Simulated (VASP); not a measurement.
Write the native input for VASP 6.6.1 that does the following.

| Quantity | Value |
| --- | --- |
| Task | electrostatic potential |
| Functional | LDA |
| Potentials or basis | VASP PAW LDA potentials, release 64 (In_d, As) |
| Cutoff | 520 eV |
| k mesh | 7 × 5 × 7 |
| Occupations | gaussian, width 0.02 eV |
| Spin | no spin polarisation |
| Further INCAR settings | ALGO = Normal; EDIFF = 1e-07 |

The structure of InAs lies in POSCAR:

```
InAs                                    
1.0
    4.1921905345      0.0000000000      0.0000000000
    0.0000000000      5.9286527100      0.0000000000
    0.0000000000      0.0000000000      4.3256079650
  In              As            
     2     2
Direct
     0.0000000000000000    0.0029555753134194    0.0000000000000000
     0.5000000000000000    0.5029555753134194    0.5000000000000000
     0.0000000000000000    0.2470444246865806    0.5000000000000000
     0.5000000000000000    0.7470444246865806    0.0000000000000000
```

The cell was built by a generator and isn't the measured one.

These files were run (other wordings do the same):

INCAR

```
SYSTEM = InAs
ALGO = Normal ; EDIFF = 1E-7
ENCUT = 520 ; ISIF = 2
ISMEAR = 0 ; LASPH = .True.
LCHARG = .True. ; LREAL = .False.
LVHAR = .True. ; LWAVE = .False.
NELM = 100 ; PREC = Accurate
SIGMA = 0.02
```

KPOINTS

```
k-points
0
Gamma
  7 5 7
  0 0 0
```

Potentials or basis: VASP PAW LDA potentials, release 64 (In_d, As).

The run is started by

```bash
$ cat potpaw_LDA.64/In_d/POTCAR potpaw_LDA.64/As/POTCAR > POTCAR
$ mpirun -np 1 vasp_std > vasp.out
```

Results of the run:

```yaml
Pressure: 1.3 GPa
Band_gap_on_the_k_mesh: 0.04 eV
```

Caveat: spin-orbit coupling is left out, which moves the levels of the heavy elements.

Run time: 58 s on 1 thread of Intel(R) Xeon(R) Platinum 8375C CPU @ 2.90GHz (Ice Lake) (shared host), peak memory 0.25 GiB.
